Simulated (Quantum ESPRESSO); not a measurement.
# InAs (F-43m): zone-centre phonons, part 3 of 4

Aim: the zone-centre modes of InAs (F-43m).

Quantum ESPRESSO 7.5; DFT LDA, scalar-relativistic, plane waves, GBRV ultrasoft pseudopotentials.

So far. Step 6 (Modes with the sum rule): The rule moves no optical mode by more than 0.2 cm⁻¹. Step 7 (Modes along a direction of q (1 0 0)): The field moves one mode, from 218 to 234 cm⁻¹; the others stay.

The database entry behind the starting cell differs from later determinations by our own check (about 0.4 % short), so it need not match the best structure at ambient conditions.

## Step 9: Zone-centre response, volume × 0.94

It starts from a fresh copy of the ground state of step 8.

Input file ph.in:

```
phonons
&inputph
   prefix = 'x'
   outdir = './tmp'
   fildyn = 's.dyn'
   tr2_ph = 1.0d-18
   epsil = .true.
/
0.000000000000 0.000000000000 0.000000000000
```

Command:

```
$ OMP_NUM_THREADS=1 mpirun -n 4 ph.x -nk 4 -in ph.in > ph.out
```

The log of the run:

```text
[banners, grids, parts of the stress and lines that vanish by symmetry left out]
[banner, memory and clock lines left out]
Program PHONON v.7.5

     ./tmp/x.save/

     IMPORTANT: XC functional enforced from input :
     Exchange-correlation= PZ
                           (   1   1   0   0   0   0   0)
     Any further DFT definition will be discarded
     Please, verify this is what you really want

     G-vector sticks info

     Reading collected, re-writing distributed wavefunctions in ./tmp/

     Number and degeneracy of irreps per q-point
       N         xq(1)         xq(2)         xq(3)   N irreps
       1   0.000000000   0.000000000   0.000000000       2
        3   3

     Calculation of q =    0.0000000   0.0000000   0.0000000

     phonons

     bravais-lattice index     =            2
     lattice parameter (alat)  =      11.1361  a.u.
     unit-cell volume          =     345.2502 (a.u.)^3
     number of atoms/cell      =            2
     number of atomic types    =            2
     kinetic-energy cut-off    =      50.0000  Ry
     charge density cut-off    =     400.0000  Ry
     convergence threshold     =      1.0E-18
     beta                      =       0.7000
     number of iterations used =            4
     Exchange-correlation= PZ
                           (   1   1   0   0   0   0   0)

     celldm(1)=   11.13605  celldm(2)=    0.00000  celldm(3)=    0.00000
     celldm(4)=    0.00000  celldm(5)=    0.00000  celldm(6)=    0.00000

     crystal axes: (cart. coord. in units of alat)
               a(1) = ( -0.5000  0.0000  0.5000 )
               a(2) = (  0.0000  0.5000  0.5000 )
               a(3) = ( -0.5000  0.5000  0.0000 )

     reciprocal axes: (cart. coord. in units 2 pi/alat)
               b(1) = ( -1.0000 -1.0000  1.0000 )
               b(2) = (  1.0000  1.0000  1.0000 )
               b(3) = ( -1.0000  1.0000 -1.0000 )

     Atoms inside the unit cell:

     Cartesian axes

     site n.  atom      mass           positions (alat units)
        1  In    114.8180   tau(    1) = (    0.00000    0.00000    0.00000  )
        2  As     74.9216   tau(    2) = (   -0.25000    0.25000    0.25000  )

     Computing dynamical matrix for
                    q = (   0.0000000   0.0000000   0.0000000 )

     25 Sym.Ops. (with q -> -q+G )

     G cutoff = 1256.5010  (  46679 G-vectors)     FFT grid: ( 54, 54, 54)
     G cutoff =  628.2505  (  16529 G-vectors)  smooth grid: ( 36, 36, 36)
     number of k points=    60
                       cart. coord. in units 2pi/alat
        k(    1) = (  -0.0625000   0.0625000   0.0625000), wk =   0.0078125
        k(    2) = (  -0.1875000   0.1875000  -0.0625000), wk =   0.0234375
        k(    3) = (  -0.3125000   0.3125000  -0.1875000), wk =   0.0234375
        [... further k-points left out ...]

     PseudoPot. # 1 for In read from file:
     ./pseudo/In.upf
     Pseudo is Ultrasoft + core correction, Zval = 13.0
     Using radial grid of  889 points,  6 beta functions with:
                l(1) =   0
                l(2) =   0
                l(3) =   1
                l(4) =   1
                l(5) =   2
                l(6) =   2
     Q(r) pseudized with  6 coefficients,  rinner =    1.400   1.400   1.400
                                                       1.400   1.400

     PseudoPot. # 2 for As read from file:
     ./pseudo/As.upf
     Pseudo is Ultrasoft + core correction, Zval =  5.0
     Using radial grid of  875 points,  6 beta functions with:
                l(1) =   0
                l(2) =   0
                l(3) =   1
                l(4) =   1
                l(5) =   2
                l(6) =   2
     Q(r) pseudized with  8 coefficients,  rinner =    1.300   1.300   1.300
                                                       1.300   1.300

     Mode symmetry, T_d (-43m)  point group:

     Electric field:
     Dielectric constant
     Born effective charges as d Force / d E

     Atomic displacements:
     There are    2 irreducible representations

     Representation     1      3 modes -  To be done

     Representation     2      3 modes -  To be done

     Alpha used in Ewald sum =   2.8000

     Electric Fields Calculation

      iter #   1   av.it.:   6.0
      thresh= 1.000E-02 alpha_mix =  0.700 |ddv_scf|^2 =  5.231E-08

      iter #   2   av.it.:  14.2
      thresh= 2.287E-05 alpha_mix =  0.700 |ddv_scf|^2 =  2.567E-09

      iter #   3   av.it.:  14.0
      thresh= 5.067E-06 alpha_mix =  0.700 |ddv_scf|^2 =  3.566E-11

      iter #   4   av.it.:  14.2
      thresh= 5.971E-07 alpha_mix =  0.700 |ddv_scf|^2 =  6.903E-13

      iter #   5   av.it.:  13.8
      thresh= 8.308E-08 alpha_mix =  0.700 |ddv_scf|^2 =  8.438E-15

      iter #   6   av.it.:  14.1
      thresh= 9.186E-09 alpha_mix =  0.700 |ddv_scf|^2 =  4.129E-16

      iter #   7   av.it.:  14.3
      thresh= 2.032E-09 alpha_mix =  0.700 |ddv_scf|^2 =  1.316E-17

      iter #   8   av.it.:  14.7
      thresh= 3.628E-10 alpha_mix =  0.700 |ddv_scf|^2 =  6.367E-20

     End of electric fields calculation

          Dielectric constant in cartesian axis

          (      15.004000608       0.000000000       0.000000000 )
          (      -0.000000000      15.004000608       0.000000000 )
          (       0.000000000       0.000000000      15.004000608 )

          Effective charges (d Force / dE) in cartesian axis without acoustic sum rule applied (asr)

           atom    1  In    Mean Z*:        2.39733
      Ex  (        2.39733        0.00000        0.00000 )
      Ey  (        0.00000        2.39733        0.00000 )
      Ez  (        0.00000        0.00000        2.39733 )
           atom    2  As    Mean Z*:       -2.40371
      Ex  (       -2.40371       -0.00000        0.00000 )
      Ey  (       -0.00000       -2.40371       -0.00000 )
      Ez  (       -0.00000       -0.00000       -2.40371 )

          Effective charges Sum: Mean:       -0.00639
             -0.00639       -0.00000       -0.00000
              0.00000       -0.00639       -0.00000
              0.00000       -0.00000       -0.00639

          Effective charges (d Force / dE) in cartesian axis with asr applied:
           atom    1  In    Mean Z*:        2.40052
      E*x (        2.40052        0.00000        0.00000 )
      E*y (        0.00000        2.40052        0.00000 )
      E*z (        0.00000        0.00000        2.40052 )
           atom    2  As    Mean Z*:       -2.40052
      E*x (       -2.40052       -0.00000       -0.00000 )
      E*y (       -0.00000       -2.40052       -0.00000 )
      E*z (       -0.00000       -0.00000       -2.40052 )

     Representation #   1 modes #   1   2   3

     Self-consistent Calculation

      iter #   1   av.it.:   5.7
      thresh= 1.000E-02 alpha_mix =  0.700 |ddv_scf|^2 =  1.999E-08

      iter #   2   av.it.:  14.1
      thresh= 1.414E-05 alpha_mix =  0.700 |ddv_scf|^2 =  1.083E-09

      iter #   3   av.it.:  14.3
      thresh= 3.291E-06 alpha_mix =  0.700 |ddv_scf|^2 =  8.126E-11

      iter #   4   av.it.:  14.2
      thresh= 9.015E-07 alpha_mix =  0.700 |ddv_scf|^2 =  5.498E-13

      iter #   5   av.it.:  14.7
      thresh= 7.415E-08 alpha_mix =  0.700 |ddv_scf|^2 =  2.500E-14

      iter #   6   av.it.:  14.4
      thresh= 1.581E-08 alpha_mix =  0.700 |ddv_scf|^2 =  2.640E-16

[...]
End of self-consistent calculation

     Convergence has been achieved

     Representation #   2 modes #   4   5   6

     Self-consistent Calculation

[...]
iter #   2   av.it.:  14.6
      thresh= 9.286E-05 alpha_mix =  0.700 |ddv_scf|^2 =  9.050E-08

      iter #   3   av.it.:  14.2
      thresh= 3.008E-05 alpha_mix =  0.700 |ddv_scf|^2 =  3.806E-11

      iter #   4   av.it.:  14.4
      thresh= 6.169E-07 alpha_mix =  0.700 |ddv_scf|^2 =  6.480E-13

      iter #   5   av.it.:  14.1
      thresh= 8.050E-08 alpha_mix =  0.700 |ddv_scf|^2 =  3.966E-14

      iter #   6   av.it.:  14.0
      thresh= 1.992E-08 alpha_mix =  0.700 |ddv_scf|^2 =  2.276E-16

      iter #   7   av.it.:  14.5
      thresh= 1.509E-09 alpha_mix =  0.700 |ddv_scf|^2 =  5.906E-18

      iter #   8   av.it.:  14.3
      thresh= 2.430E-10 alpha_mix =  0.700 |ddv_scf|^2 =  8.987E-20

     End of self-consistent calculation

     Convergence has been achieved

     Number of q in the star =    1
     List of q in the star:
          1   0.000000000   0.000000000   0.000000000

          Dielectric constant in cartesian axis

          (      15.004000608       0.000000000       0.000000000 )
          (      -0.000000000      15.004000608       0.000000000 )
          (       0.000000000       0.000000000      15.004000608 )

          Effective charges (d Force / dE) in cartesian axis without acoustic sum rule applied (asr)

           atom    1  In    Mean Z*:        2.39733
      Ex  (        2.39733        0.00000        0.00000 )
      Ey  (        0.00000        2.39733        0.00000 )
      Ez  (        0.00000        0.00000        2.39733 )
           atom    2  As    Mean Z*:       -2.40371
      Ex  (       -2.40371       -0.00000        0.00000 )
      Ey  (       -0.00000       -2.40371       -0.00000 )
      Ez  (       -0.00000       -0.00000       -2.40371 )

          Effective charges Sum: Mean:       -0.00639
             -0.00639       -0.00000       -0.00000
              0.00000       -0.00639       -0.00000
              0.00000       -0.00000       -0.00639

          Effective charges (d Force / dE) in cartesian axis with asr applied:
           atom    1  In    Mean Z*:        2.40052
      E*x (        2.40052        0.00000        0.00000 )
      E*y (        0.00000        2.40052        0.00000 )
      E*z (        0.00000        0.00000        2.40052 )
           atom    2  As    Mean Z*:       -2.40052
      E*x (       -2.40052       -0.00000       -0.00000 )
      E*y (       -0.00000       -2.40052       -0.00000 )
      E*z (       -0.00000       -0.00000       -2.40052 )

     Diagonalizing the dynamical matrix

     q = (    0.000000000   0.000000000   0.000000000 )

 **************************************************************************
     freq (    1) =      -0.207748 [THz] =      -6.929715 [cm-1]
     freq (    2) =      -0.207748 [THz] =      -6.929715 [cm-1]
     freq (    3) =      -0.207748 [THz] =      -6.929715 [cm-1]
     freq (    4) =       7.080178 [THz] =     236.169304 [cm-1]
     freq (    5) =       7.080178 [THz] =     236.169304 [cm-1]
     freq (    6) =       7.080178 [THz] =     236.169304 [cm-1]
 **************************************************************************

     Mode symmetry, T_d (-43m)  point group:

     freq (   1-   3) =         -6.9  [cm-1]   --> T_2  G_15 P_4   I+R
     freq (   4-   6) =        236.2  [cm-1]   --> T_2  G_15 P_4   I+R
```

It took 2.8 min on 4 MPI ranks of Arm Neoverse V2, shared host; 11 min of CPU time.

Numbers from this step:

- miss of the charge sum rule: 0.006380 e
- largest acoustic frequency at the zone centre before the sum rule: -6.93 cm⁻¹
- highest optical zone-centre mode (no LO-TO term): 236.2 cm⁻¹
- lowest optical zone-centre mode: 236.2 cm⁻¹
- mean high-frequency dielectric constant: 15.00
- largest Born charge in size (third of the trace): 2.404 e

Born charge (rows field, columns displacement), before the sum rule (e), principal values of the symmetric part by kind of site:

| atom | atoms with these values | low | middle | high | mean |
| --- | --- | --- | --- | --- | --- |
| In1 | 1 | 2.40 | 2.40 | 2.40 | 2.40 |
| As2 | 1 | -2.40 | -2.40 | -2.40 | -2.40 |

In full for In1:

```
2.40 0.00 0.00
0.00 2.40 0.00
0.00 0.00 2.40
```

High-frequency dielectric tensor:

```
15.00  0.00  0.00
 0.00 15.00  0.00
 0.00  0.00 15.00
```

The highest optical mode without the LO-TO term lies at 236.2 cm⁻¹.

## Step 10: Self-consistent run for the response, volume × 0.97

Input file scf.in:

```
&control
   calculation = 'scf'
   prefix = 'x'
   outdir = './tmp'
   pseudo_dir = './pseudo'
   tprnfor = .true.
   tstress = .true.
/
&system
   ibrav = 2
   celldm(1) = 11.25328343
   nat = 2
   ntyp = 2
   ecutwfc = 50.0
   ecutrho = 400.0
   occupations = 'fixed'
   nbnd = 11
/
&electrons
   conv_thr = 1.0d-12
   mixing_beta = 0.7
   electron_maxstep = 100
/
ATOMIC_SPECIES
 In    114.8180  In.upf
 As     74.9216  As.upf
ATOMIC_POSITIONS crystal
 In     0.000000000   0.000000000   0.000000000
 As     0.250000000   0.250000000   0.250000000
K_POINTS automatic
 8 8 8 1 1 1
```

Command:

```
$ OMP_NUM_THREADS=1 mpirun -n 4 pw.x -nk 4 -in scf.in > scf.out
```

The log of the run:

```text
[banners, grids, parts of the stress and lines that vanish by symmetry left out]
[banner, memory and clock lines left out]
Program PWSCF v.7.5

[...]
kinetic-energy cutoff     =      50.0000  Ry
     charge density cutoff     =     400.0000  Ry
     scf convergence threshold =      1.0E-12
[...]
Exchange-correlation= SLA  PZ   NOGX NOGC
                           (   1   1   0   0   0   0   0)
[...]
24 Sym. Ops. (no inversion) found
[...]
number of k points=    60
[...]
End of self-consistent calculation
[...]
highest occupied, lowest unoccupied level (ev):     6.8428    7.5285
!    total energy              =    -172.94986063 Ry
[...]
convergence has been achieved in  10 iterations
[...]
atom    1 type  1   force =     0.00000000    0.00000000   -0.00000000
     atom    2 type  2   force =     0.00000000    0.00000000   -0.00000000
     Total force =     0.000000     Total SCF correction =     0.000000
[...]
total   stress  (Ry/bohr**3)                   (kbar)     P=       24.06
[...]
XML data file, charge density, pseudopotentials, collected wavefunctions
```

Run time: 9.1 s. Hardware: 4 MPI ranks.

Numbers from this step:

```
volume per atom   : 26.40 Å³
pressure          : 2.406 GPa
gap on the k-mesh : 0.6857 eV
```

## Step 11: Zone-centre response, volume × 0.97

It starts from a fresh copy of the ground state of step 10.

ph.in is that of step 9.

Command:

```
$ OMP_NUM_THREADS=1 mpirun -n 4 ph.x -nk 4 -in ph.in > ph.out
```

The log of the run:

```text
[banners, grids, parts of the stress and lines that vanish by symmetry left out]
[banner, memory and clock lines left out]
Program PHONON v.7.5

[...]
Exchange-correlation= PZ
                           (   1   1   0   0   0   0   0)
[...]
kinetic-energy cut-off    =      50.0000  Ry
     charge density cut-off    =     400.0000  Ry
     convergence threshold     =      1.0E-18
[...]
Exchange-correlation= PZ
                           (   1   1   0   0   0   0   0)
[...]
q = (   0.0000000   0.0000000   0.0000000 )
     25 Sym.Ops. (with q -> -q+G )
     G cutoff = 1283.0949  (  48119 G-vectors)     FFT grid: ( 54, 54, 54)
     G cutoff =  641.5474  (  16889 G-vectors)  smooth grid: ( 36, 36, 36)
     number of k points=    60
[...]
Mode symmetry, T_d (-43m)  point group:
[...]
Dielectric constant
[...]
End of electric fields calculation
          Dielectric constant in cartesian axis
[...]
Ey  (        0.00000        2.45517        0.00000 )
      Ez  (        0.00000       -0.00000        2.45517 )
           atom    2  As    Mean Z*:       -2.46293
      Ex  (       -2.46293        0.00000        0.00000 )
      Ey  (        0.00000       -2.46293        0.00000 )
      Ez  (        0.00000        0.00000       -2.46293 )
          Effective charges Sum: Mean:       -0.00775
[...]
Effective charges (d Force / dE) in cartesian axis with asr applied:
           atom    1  In    Mean Z*:        2.45905
[...]
atom    2  As    Mean Z*:       -2.45905
[...]
q = (    0.000000000   0.000000000   0.000000000 )
[...]
freq (    1) =      -0.210042 [THz] =      -7.006252 [cm-1]
     freq (    2) =      -0.210042 [THz] =      -7.006252 [cm-1]
     freq (    3) =      -0.210042 [THz] =      -7.006252 [cm-1]
     freq (    4) =       6.795046 [THz] =     226.658325 [cm-1]
     freq (    5) =       6.795046 [THz] =     226.658325 [cm-1]
     freq (    6) =       6.795046 [THz] =     226.658325 [cm-1]
[...]
Mode symmetry, T_d (-43m)  point group:
     freq (   1-   3) =         -7.0  [cm-1]   --> T_2  G_15 P_4   I+R
     freq (   4-   6) =        226.7  [cm-1]   --> T_2  G_15 P_4   I+R
```

Elapsed: 2.8 min, on 4 MPI ranks; 11 min of CPU time.

This step gave:

```yaml
miss_of_the_charge_sum_rule: 0.007760 e
largest_acoustic_frequency_at_the_zone_centre_before_the_sum_rule: -7.01 cm⁻¹
highest_optical_zone_centre_mode_no_lo_to_term: 226.7 cm⁻¹
lowest_optical_zone_centre_mode: 226.7 cm⁻¹
mean_high_frequency_dielectric_constant: 16.18
largest_born_charge_in_size_third_of_the_trace: 2.463 e
```

Born charge (rows field, columns displacement), before the sum rule (e), principal values of the symmetric part by kind of site:

| atom | atoms with these values | low | middle | high | mean |
| --- | --- | --- | --- | --- | --- |
| In1 | 1 | 2.46 | 2.46 | 2.46 | 2.46 |
| As2 | 1 | -2.46 | -2.46 | -2.46 | -2.46 |

In full for In1:

```
2.46 0.00 0.00
0.00 2.46 0.00
0.00 0.00 2.46
```

The highest optical mode without the LO-TO term lies at 226.7 cm⁻¹, -9.5 from the run before.

## Step 12: Self-consistent run for the response, volume × 1.03

scf.in, as its differences from that of step 10:

```diff
@@ -10,3 +10,3 @@
    ibrav = 2
-   celldm(1) = 11.25328343
+   celldm(1) = 11.48068376
    nat = 2
```

Command:

```
$ OMP_NUM_THREADS=1 mpirun -n 4 pw.x -nk 4 -in scf.in > scf.out
```

The log of the run:

```text
[banners, grids, parts of the stress and lines that vanish by symmetry left out]
[banner, memory and clock lines left out]
Program PWSCF v.7.5

[...]
kinetic-energy cutoff     =      50.0000  Ry
     charge density cutoff     =     400.0000  Ry
     scf convergence threshold =      1.0E-12
[...]
Exchange-correlation= SLA  PZ   NOGX NOGC
                           (   1   1   0   0   0   0   0)
[...]
24 Sym. Ops. (no inversion) found
[...]
number of k points=    60
[...]
End of self-consistent calculation
[...]
highest occupied, lowest unoccupied level (ev):     6.1000    6.6262
!    total energy              =    -172.95064200 Ry
[...]
convergence has been achieved in  11 iterations
[...]
atom    1 type  1   force =    -0.00000000   -0.00000000    0.00000000
     atom    2 type  2   force =     0.00000000   -0.00000000    0.00000000
     Total force =     0.000000     Total SCF correction =     0.000000
[...]
total   stress  (Ry/bohr**3)                   (kbar)     P=      -13.53
[...]
XML data file, charge density, pseudopotentials, collected wavefunctions
```

It took 12 s on 4 MPI ranks; 48 s of CPU time.

Numbers from this step:

- volume per atom: 28.03 Å³
- pressure: -1.353 GPa
- gap on the k-mesh: 0.5262 eV

## Step 13: Zone-centre response, volume × 1.03

It starts from a fresh copy of the ground state of step 12.

ph.in is that of step 11.

Command:

```
$ OMP_NUM_THREADS=1 mpirun -n 4 ph.x -nk 4 -in ph.in > ph.out
```

The log of the run:

```text
[banners, grids, parts of the stress and lines that vanish by symmetry left out]
[banner, memory and clock lines left out]
Program PHONON v.7.5

[...]
Exchange-correlation= PZ
                           (   1   1   0   0   0   0   0)
[...]
kinetic-energy cut-off    =      50.0000  Ry
     charge density cut-off    =     400.0000  Ry
     convergence threshold     =      1.0E-18
[...]
Exchange-correlation= PZ
                           (   1   1   0   0   0   0   0)
[...]
q = (   0.0000000   0.0000000   0.0000000 )
     25 Sym.Ops. (with q -> -q+G )
     G cutoff = 1335.4750  (  51109 G-vectors)     FFT grid: ( 54, 54, 54)
     G cutoff =  667.7375  (  18149 G-vectors)  smooth grid: ( 40, 40, 40)
     number of k points=    60
[...]
Mode symmetry, T_d (-43m)  point group:
[...]
Dielectric constant
[...]
End of electric fields calculation
          Dielectric constant in cartesian axis
[...]
Ey  (       -0.00000        2.57299        0.00000 )
      Ez  (        0.00000        0.00000        2.57299 )
           atom    2  As    Mean Z*:       -2.58370
      Ex  (       -2.58370        0.00000        0.00000 )
      Ey  (       -0.00000       -2.58370        0.00000 )
      Ez  (        0.00000        0.00000       -2.58370 )
          Effective charges Sum: Mean:       -0.01071
[...]
Effective charges (d Force / dE) in cartesian axis with asr applied:
           atom    1  In    Mean Z*:        2.57835
[...]
atom    2  As    Mean Z*:       -2.57835
[...]
q = (    0.000000000   0.000000000   0.000000000 )
[...]
freq (    1) =      -0.187110 [THz] =      -6.241313 [cm-1]
     freq (    2) =      -0.187110 [THz] =      -6.241313 [cm-1]
     freq (    3) =      -0.187110 [THz] =      -6.241313 [cm-1]
     freq (    4) =       6.272804 [THz] =     209.238222 [cm-1]
     freq (    5) =       6.272804 [THz] =     209.238222 [cm-1]
     freq (    6) =       6.272804 [THz] =     209.238222 [cm-1]
[...]
Mode symmetry, T_d (-43m)  point group:
     freq (   1-   3) =         -6.2  [cm-1]   --> T_2  G_15 P_4   I+R
     freq (   4-   6) =        209.2  [cm-1]   --> T_2  G_15 P_4   I+R
```

The job ended after 3.4 min (4 MPI ranks).

Numbers from this step:

```
miss of the charge sum rule                                       : 0.01071 e
largest acoustic frequency at the zone centre before the sum rule : -6.24 cm⁻¹
highest optical zone-centre mode (no LO-TO term)                  : 209.2 cm⁻¹
lowest optical zone-centre mode                                   : 209.2 cm⁻¹
mean high-frequency dielectric constant                           : 19.26
largest Born charge in size (third of the trace)                  : 2.584 e
```

Born charge (rows field, columns displacement), before the sum rule (e), principal values of the symmetric part by kind of site:

| atom | atoms with these values | low | middle | high | mean |
| --- | --- | --- | --- | --- | --- |
| In1 | 1 | 2.57 | 2.57 | 2.57 | 2.57 |
| As2 | 1 | -2.58 | -2.58 | -2.58 | -2.58 |

In full for In1:

```
2.57 0.00 0.00
0.00 2.57 0.00
0.00 0.00 2.57
```

The highest optical mode without the LO-TO term lies at 209.2 cm⁻¹, -17.4 from the run before.

(Part 3 of 4 ends here.)

[Host names and launcher messages were left out of these logs when they were recorded.]

[Logs are printed without paths, hosts, clocks, repeated set-up lines and the standing remarks that a program may print on its own settings, such as how far it seeks lower states.]

[Hosts, paths, dates, database ids (printed as entryN), source tags and the programs' standing remarks are cut or masked in the printed files.]
